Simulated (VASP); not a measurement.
**SnO in VASP: how settings move the r2SCAN single point**

The r2SCAN single point of SnO built on the zincblende prototype, under -3.9 % equal strain in all directions is repeated with altered inputs. Which of them can be trusted? This is a trial cell built on a prototype, not taken from a measured structure, and it needn't be the compound's ground state.

Program: VASP 6.6.1. PAW datasets, plane waves. The structure was generated, not taken from experiment, and needn't be the ground state; spin polarisation is off.

## (1) The system as given

The cell comes from an earlier relaxation with r2SCAN in another program.

Space group F-43m (No. 216), cubic; conventional cell a = 5.206 Å, 17.64 Å³ an atom. Sn has 4 O at 2.25 Å; O has 4 Sn at 2.25 Å.

As a file:

```xyz
2
Lattice="0.0000 2.6031 2.6031 2.6031 0.0000 2.6031 2.6031 2.6031 0.0000" Properties=species:S:1:pos:R:3 pbc="T T T"
Sn    0.0000    0.0000    0.0000
O     1.3016    1.3016    1.3016
```

## (2) Reference

File INCAR:

```
ENCUT = 520.000000
SIGMA = 0.020000
EDIFF = 1.00e-07
ALGO = Normal
METAGGA = R2SCAN
PREC = Accurate
IBRION = -1
ISIF = 2
ISMEAR = -1
NBANDS = 17
NELM = 120
NSW = 0
LASPH = .TRUE.
LCHARG = .TRUE.
LELF = .TRUE.
LWAVE = .FALSE.
LREAL = .FALSE.
```

File KPOINTS:

```
KPOINTS created by Atomic Simulation Environment
0
Gamma
8 8 8
0 0 0
```

File POSCAR:

```
Sn O
 1.0000000000000000
     0.0000000000000000    2.6031359865999999    2.6031359865999999
     2.6031359865999999    0.0000000000000000    2.6031359865999999
     2.6031359865999999    2.6031359865999999    0.0000000000000000
 Sn  O
   1   1
Cartesian
  0.0000000000000000  0.0000000000000000  0.0000000000000000
  1.3015679933000002  1.3015679933000002  1.3015679933000002
```

A file KPOINTS_OPT adds named points for the levels; it doesn't enter the self-consistent loop.

Potentials: the recommended PBE PAW datasets, 20 valence electrons.

Command:

```bash
> mpirun -np 1 vasp_std
```

## (3) Altered input 1

File INCAR:

```
SIGMA = 0.020000
EDIFF = 1.00e-07
ALGO = Normal
METAGGA = R2SCAN
PREC = Accurate
IBRION = -1
ISIF = 2
ISMEAR = -1
NBANDS = 17
NSW = 0
LASPH = .TRUE.
LCHARG = .FALSE.
LWAVE = .FALSE.
LREAL = .FALSE.
ENCUT = 450
NELM = 50
```

KPOINTS is that of step 2.

POSCAR is that of step 2.

## (4) Altered input 2

INCAR, as its differences from that of step 2:

```diff
@@ -10,8 +10,7 @@
 NBANDS = 17
-NELM = 120
 NSW = 0
 LASPH = .TRUE.
-LCHARG = .TRUE.
-LELF = .TRUE.
+LCHARG = .FALSE.
 LWAVE = .FALSE.
 LREAL = .FALSE.
+NELM = 95
```

File KPOINTS:

```
KPOINTS created by Atomic Simulation Environment
0
Gamma
4 4 4
0 0 0
```

File POSCAR:

```
Sn O
 1.0000000000000000
     0.0000000000000000    4.9192099999999996    4.9192099999999996
     4.9192099999999996    0.0000000000000000    4.9192099999999996
     4.9192099999999996    4.9192099999999996    0.0000000000000000
 Sn  O
   1   1
Cartesian
  0.0000000000000000  0.0000000000000000  0.0000000000000000
  2.4596050000000003  2.4596050000000003  2.4596050000000003
```

Q: Predict the outcome of this session. Wanted: for each run, changed; ending; energy change; pressure; electronic steps; usable.

**Answer**, as computed:

| run | changed | ending | energy change (meV/atom) | pressure (GPa) | gap on the mesh (eV; negative: overlap) | electronic steps | time | usable |
| --- | --- | --- | --- | --- | --- | --- | --- | --- |
| ref. | – | converged | 0 | 9.6 | -0.18 | 16 | 40 s | yes |
| 1 | ENCUT = 450, NELM = 50 | converged | -2.1 | 9.1 | -0.18 | 16 | 35 s | yes |
| 2 | mesh 4×4×4, another POSCAR | converged | 3983.7 | -2.2 | 0.24 | 43 | 3.8 min | no |

**Reading.** Of 2 altered inputs, 1 ended normally on a faulty or unsound input, 1 gave usable results. «ENCUT = 450, NELM = 50» moves the energy by -2.1 meV/atom.

Cost: 3 timed runs behind this (inputs of 2 atoms) needed 35 s to 3.8 min of wall time each, on one MPI rank of Intel Xeon 6975P-C. Among them: r2SCAN single point, 40 s. The hosts were shared with other jobs, which can slow a run.
